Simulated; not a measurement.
## Order or clustering in the alloy of GaP and GaN, share of GaN 0.250

Calculated with an electronic-structure code (density functional theory, PAW, plane waves); no spin–orbit coupling unless a column names it. Zincblende supercells of 64 atoms, Ga32P24N8, each with another arrangement on the 32 mixed sites. Volume and atoms (shape held) were relaxed with PBEsol at the single k point (¼, ¼, ¼) without its symmetry partners; HSE06 is a single point at the single k point (¼, ¼, ¼) without its symmetry partners. A random alloy has 0.375 of its neighbour pairs on the mixed sites unlike.

| cell | made as | unlike share, first neighbours | second neighbours |
| --- | --- | --- | --- |
| A | unlike neighbours preferred | 0.458 | 0.292 |
| B | quasirandom | 0.375 | 0.417 |
| C | random | 0.354 | 0.333 |
| D | random | 0.406 | 0.417 |
| E | clustered | 0.323 | 0.333 |

Task: Which arrangement is likely lowest, and does the alloy prefer like or unlike neighbours?

Result: PBEsol: A; HSE06: A.

| cell | PBEsol (meV per atom above the lowest) | HSE06 (meV per atom above the lowest) | volume per atom (Å³) |
| --- | --- | --- | --- |
| A | 0.0 | 0.0 | 17.51 |
| B | 22.2 | 23.7 | 17.57 |
| C | 34.7 | 36.7 | 17.59 |
| D | 23.6 | 25.2 | 17.57 |
| E | 36.1 | 38.2 | 17.59 |

By PBEsol the spread is 2.31 eV for the cell, 289 meV per atom of the rarer kind; kT is 26 meV at 300 K and 86 meV at 1000 K. The PBEsol energy falls as the share of unlike first neighbours grows (correlation -0.95), so within this cell unlike neighbours are preferred.

One sample of each arrangement in one small cell. Such cells bear on short-range order within one coherent crystal, not on whether the alloy separates into two; ordered cells could also gain by a change of shape or angles that was held.

Timing: 10 timed runs behind this (inputs of 64 atoms) took 8.3 to 37 s of wall time each (median 24 s), on one NVIDIA GB300 or H100 GPU, with 4 to 8 threads of AMD EPYC 7R13 or Arm Neoverse V2. Launch command of the longest: `dft run in.yaml --threads 4 --pin off --max-ram 42750MiB --runs-dir r --events-out ev --progress --plain --backend cuda --devices 0, --max-vram 37GiB`. The hosts were shared, so the times are rough. The program was a development build.
